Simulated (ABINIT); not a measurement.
Crystal: CrN.

```
Cr N
1.0
     2.89625    0.00000    0.00000
    -1.44812    2.50822    0.00000
     0.00000    0.00000    2.82659
Cr N
1 1
Direct
  0.00000 0.00000 0.00000
  0.66667 0.33333 0.50000
```

The cell comes from a database or a generator and needn't be the stable form of this composition.

Base run:

- Program: ABINIT 10.8.3 (patched build)
- Functional: LDA
- Potentials or basis: JTH PAW LDA v2.0
- Cutoff: 680 eV
- k mesh: 7 × 7 × 7
- Occupations: gaussian, width 0.05 eV
- Spin: collinear spin, ferromagnetic start
- Starting moments: [3.0, 0.0] μB
- Hubbard terms: Cr d U = 3 eV, J = 0.5 eV

Its results: band gap on the k mesh none (metal or under the smearing width); net moment 1.01 μB per cell; site moments Cr +1.22; N -0.19 μB.

**Question.** The run is repeated on the same cell with these changes: hubbard terms from Cr d U = 3 eV, J = 0.5 eV to Cr d U = 3 eV. What comes out?

**Answer.** Band gap on the k mesh none (metal or under the smearing width); net moment 1.60 μB per cell; site moments Cr +1.82; N -0.21 μB.

Caveats: a cell with one magnetic atom can't hold antiferromagnetic order, which such compounds often take.

Not every run made on this cell is shown here.

Time and hardware: of two timed runs behind this (inputs of 2 atoms), the shorter took 35 s of wall time and the longer 2.3 min, on one thread of Arm Neoverse V2. For example: LDA+U single point, 35 s. Launch command: `abinit run.abi > log 2>&1`. The hosts were shared, so the times are rough.
